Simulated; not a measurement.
Input

```yaml
crystal:
  lattice:
    - [-1.6638183585, 1.6638183585, 1.6638183585]
    - [1.6638183585, -1.6638183585, 1.6638183585]
    - [1.6638183585, 1.6638183585, -1.6638183585]
  atoms:
    - { symbol: Ti, position: [0.0, 0.0, 0.0] }
hamiltonian:
  xc: revpbe
  pseudopotentials:
    kind: paw
    paw:
      Ti: "pseudopotentials/Ti.paw"
basis:
  ecutwfc: 420
  fft_grid_basis: typed
kpoints:
  mp_grid: { grid: [15, 15, 15], shift: [0, 0, 0] }
magnetization:
  spin_polarized: false
scf:
  occupations: { method: fermi_dirac, width: 0.1 }
  lower_state_search: "off"
output:
  stress: true
```

Output

```
Engine: dft, x86_64-unknown-linux-gnu
Pseudopotentials: kind: paw
Pseudopotential: Ti, paw, valence charge 12, recommended cutoff 420 eV (normal) 
Functional definition: revPBE
  parameter kappa = 1.245
  parameter beta = 0.06672455060314922
  exchange = pbe_x(kappa = kappa, mu = beta*pi^2/3)
  correlation = pbe_c(beta = beta)
Crystal: 1 atoms, lattice volume = 18.424 Å³
Basis set: ecut = 420 eV, 369 PW (Γ)
Bands: 10, of which v1, the nominal top of the filled ones, is band 6 counted from 1 (5 counted from 0)
Symmetry: 48 space group operations
Space group: Im-3m (ITA 229), of the structure as read, at distance tolerance 2.6e-5 Å
k-points: 120 of 3375
Non-local potential: Ti, projectors of the file, l = 0: 3, l = 1: 2, l = 2: 3, l = 3: 1
PAW form: soft (Blöchl's): semilocal exchange-correlation on the pseudo side does not see the compensation charge
PAW frozen core: Ti, regenerated for the run's functional, and the local potential with it (the file was generated under x = pbe(κ = 0.804, μ = 0.2195149727645171), c = pbe(β = 0.06672455060314922))
PAW one-centre angular grid: Ti, 590 points (default); XC on 64 Gauss nodes
Initial density: superposition of atomic densities (neutral atoms: chi_scale 0, normalization atom), corrected by the library's trained network
Initial wavefunctions: pseudopotential atomic-orbital guess
Functional: x = revpbe(κ = 1.245, μ = 0.2195149727645171), c = pbe(β = 0.06672455060314922)
SCF iter   1: F=—  HF=-2502.704319 eV  |F-HF|=—  |Δ(HF+E_count)|=         —  Δρ=2.58e-3  dr2=9.79e-4  ethr=1.77e-3  ⟨swp⟩=4.3  Hψ=6347  notcnv=0
SCF iter   2: F=—  HF=-2502.704147 eV  |F-HF|=—  |Δ(HF+E_count)|=   1.73e-4  Δρ=1.26e-3  dr2=1.99e-4  ethr=8.16e-6  ⟨swp⟩=2.1  Hψ=2834  notcnv=0
SCF iter   3: F=—  HF=-2502.704123 eV  |F-HF|=—  |Δ(HF+E_count)|=   2.35e-5  Δρ=5.46e-4  dr2=8.54e-6  ethr=1.66e-6  ⟨swp⟩=2.8  Hψ=2068  notcnv=0
SCF iter   4: F=—  HF=-2502.704176 eV  |F-HF|=—  |Δ(HF+E_count)|=   5.31e-5  Δρ=6.83e-5  dr2=6.29e-7  ethr=7.11e-8  ⟨swp⟩=2.0  Hψ=1949  notcnv=0
iter 5 did not close the SCF: its close was put off for the readings that it lacked (scf_convergence_deferred on its scf_iter line)
SCF iter   5: F=-2502.704176 eV  HF=-2502.704176 eV  |F-HF|=3.93e-9  |Δ(HF+E_count)|=   3.97e-8  Δρ=5.79e-6  dr2=6.19e-9  ethr=5.24e-9  ⟨swp⟩=3.0  Hψ=2096  notcnv=0
SCF iter   6: F=-2502.704176 eV  HF=-2502.704176 eV  |F-HF|=4.96e-11  |Δ(HF+E_count)|=  8.03e-10  Δρ=6.16e-7  dr2=7.59e-11  ethr=5.16e-11  ⟨swp⟩=2.0  Hψ=3653  notcnv=0
SCF 1 converged in 6 iterations: F = -2502.704176 eV  dr2 = 7.59e-11
SCF converged after 6 iterations
Free energy (F): -2502.704176 eV
Harris-Foulkes:  -2502.704176 eV  (|F-HF|=4.96e-11)
Internal energy: -2502.620779 eV  (E = F + TS)
E sigma→0 (E₀):  -2502.662477 eV
Entropy (-TS):   -0.083398 eV (-83.398 meV/atom)
Fermi energy:    12.319816 eV
--- Per-component energies (eV) ---
  E_band       = -167.836325
  E_kinetic    = 271.205542
  E_local      = -844.767255  (includes V_loc(G=0)·N_el)
  E_nonlocal   = 7.549939
  E_hartree    = 344.932652
  E_xc         = -97.085435
  E_vxc        = -121.202322  (∫ρ·V_xc dr)
  E_paw        = -1050.561499  (= ΣΔE_a)
  E_vpaw       = -170.487960  (= ΣTr[D̂ρ^β])
  E_aug_tail   = 0.000121  (compensation charges beyond the density's cutoff)
  E_ewald      = -1133.857049
  E_core_change = -0.037795  (= ΣΔE_core)
  E_smearing   = -0.083398  (= −TS)
  E_closure    = 0.000000  (closes the sum)
  Σ components = -2502.704176   (vs F -2502.704176, Δ=0.00e0)
--- Stress (GPa, compression-positive) ---
       -3.692287      -0.000000       0.000000
       -0.000000      -3.692287      -0.000000
        0.000000      -0.000000      -3.692287
  P = ⅓ Tr σ = -3.6923 GPa (-36.923 kbar)
```

Launched by

```sh
dft run input.yaml --threads 2 --pin off --max-ram 5120MiB --backend cpu --events-out ev --progress --plain --runs-dir out
```

On 2 threads of AMD EPYC 7R43 64-Core Processor (Zen 3) (shared host) this took about 1.3 s of wall time and 2.1 s of CPU time.
